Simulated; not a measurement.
Consider a crystal of GaAgI3 in space group R3m (No. 160), with Ga on 3a; Ag on 3a; I on 9b.

Level of theory: DFT PBE, scalar-relativistic, plane waves, PAW. Cutoff 420 eV, Γ-centred mesh, Gaussian smearing, no spin polarisation.

Formation energies are uncorrected and refer to the elements' standard structures at the same level.

Question: Which cell and coordinates does it relax to?

Answer:

Space group R3m:H (No. 160). a = 8.089 Å, b = 8.089 Å, c = 10.499 Å, α = 90.00°, β = 90.00°, γ = 120.00°
```
atom  site  symmetry       x       y       z
  Ga    3a        3m  0.3333  0.6667  0.0235
  Ag    3a        3m  0.3333  0.6667  0.3934
   I    9b        .m  0.4978  0.5022  0.2225
```

Ga is surrounded by 3 I at 3.11 Å; Ag is surrounded by 6 I at 2.92 Å; around I lie 2 Ag at 2.92 Å and 1 Ga at 3.11 Å. Another local minimum with the same sites may exist.

Question: And its energy and gap?

Answer: The energy over the elements is −0.16 eV/atom and the gap on the 6×6×6 mesh of the 5-atom cell is 0 eV (a metal).

The last run used Gaussian smearing of 0.10 eV. These runs have no spin–orbit coupling, which can matter for I. An odd number of electrons in the primitive cell allows no gap without spin; a larger cell or a magnetic state could open one. The reference form of I is held partly by dispersion forces, which this level lacks. Symmetry constrained the relaxation, so the result can be a saddle point. Another cell of the same search, in P-31m, lies 107 meV/atom lower, so this cell isn't the stable form at this level.

Run times: 3 of the runs behind this (PBE cell relaxation; inputs of 5 to 10 atoms) took 2 to 22 min of wall time each, on one thread of Intel Xeon at 2.5 GHz (Skylake/Cascade Lake). Launch command: `dft run input.yaml --threads 1 --pin off --max-ram 2560MiB --backend cpu --events-out ev --progress --plain --runs-dir out`. The hosts were shared, and the program was a development build.
